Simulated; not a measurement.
Here is an unrelaxed guess for HfW.

```cif
data_structure
_symmetry_space_group_name_H-M 'P 1'
_symmetry_Int_Tables_number 1
_cell_length_a 2.8497
_cell_length_b 2.8497
_cell_length_c 4.6125
_cell_angle_alpha 90.000
_cell_angle_beta 90.000
_cell_angle_gamma 107.442
_cell_volume 35.73
loop_
_atom_site_label
_atom_site_type_symbol
_atom_site_fract_x
_atom_site_fract_y
_atom_site_fract_z
_atom_site_occupancy
Hf1 Hf 0.50000 0.50000 0.50000 1
W1 W 0.00000 0.00000 0.00000 1
```

These are results of DFT PBE, scalar-relativistic, plane waves, PAW, not measurements. Settings: cutoff 420 eV, Γ-centred mesh 6×6×4 on the computed 2-atom cell, Gaussian smearing of 0.10 eV; no spin polarisation.

The zero of energy is the elements' standard structures at the same level; no fitted shifts are applied.

Task: How far from equilibrium is it?

Result: The pressure is 5.7 GPa (the mean over three directions, positive in compression), the largest force is 0.00 eV/Å (symmetry fixes the atoms), and the energy is +0.22 eV/atom against the elements. The shortest distance is 2.85 Å.

Task: Is it a good guess?

Result: A good one: relaxing gains under 0.1 eV/atom (the start's value is from the coarse mesh, so the gain is rough) in 13 ionic steps and ends at +0.20 eV/atom on the finer mesh. The symmetry stays Cmmm (No. 65). The volume per atom grows by 3.2 %, from 17.9 to 18.4 Å³. The shortest distance goes from 2.85 Å (Hf–Hf and W–W) to 2.87 Å (Hf–W). Conventional cell: a = 3.327 Å, b = 4.748 Å, c = 4.668 Å. Hf has 4 W at 2.87 Å, 4 Hf at 2.90 Å, 2 Hf at 3.33 Å and 4 W at 3.33 Å; W is surrounded by 4 Hf at 2.87 Å, 4 W at 2.90 Å, 2 W at 3.33 Å and 4 Hf at 3.33 Å.

The last run used a 20×20×12 mesh (in the run's order of axes) for its 2-atom cell and Gaussian smearing of 0.10 eV. These runs have no spin–orbit coupling, which can matter for Hf and W. The relaxation can't lower the symmetry of the start, and the grade says only how near the guess is to its own end. A structure relaxed within its symmetry needn't be a true minimum.

Wall-clock times with 2 atoms in the input, where recorded: PBE single point, 1 s; PBE cell relaxation (2 runs), 7.6 s to 1.8 min each. They ran on one thread of Intel Xeon 6975P-C (Granite Rapids). Launch command: `dft run input.yaml --threads 1 --pin off --max-ram 2048MiB --backend cpu --events-out ev --progress --plain --runs-dir out`. The times give a sense of scale, and aren't a controlled comparison. The hosts were shared, so the times are rough. The program was a development build.
